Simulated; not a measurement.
# Notes on K2PdC2

```xyz
5
Lattice="2.7595 4.7796 0.0000 -2.7595 4.7796 0.0000 0.0000 0.0000 5.1991" Properties=species:S:1:pos:R:3 pbc="T T T"
K    -0.0003    3.1866    1.4225
K     0.0003    6.3727    3.7766
Pd    0.0000    0.0000    0.0000
C     0.0000    0.0000    1.9814
C     0.0000    0.0000    3.2177
```

Level: PBE, no spin polarisation; 420 eV; 6×6×5 Γ-centred mesh; fermi-dirac occupations (width 0.1 eV); the program, fixed geometry.

Forces: The largest is on C4 (and as large on other atoms): 2.68 eV/Å, components (0.00, 0.00, -2.68). It makes 180° with the line to a nearest neighbour, C5 at 1.24 Å, pointing away from it.
Electronic structure: The gap is 1.26 eV, indirect (the least direct gap found is 1.28 eV).
Formation energy: 0.03 eV an atom against the elements' usual phases (free molecules for gases, crystals otherwise, with no correction for O₂ or N₂), too near zero to call. Relaxing would lower it.
Stress: The pressure is 0.3 GPa (compression positive), so with the atoms held at these fractions the cell is close to zero pressure; the forces are large, so a full relaxation may end otherwise. The principal stresses -2.4, -2.4, 5.5 GPa differ, so its shape would change too.

Origin: a known structure type with other elements, at an estimated volume, so it need not be a known compound. Caveats: atoms or cell far from equilibrium; the mesh misses a band edge that the path finds.

The run behind this (5 atoms in its input) took 42 s on one thread (processor not recorded). The program was a development build.
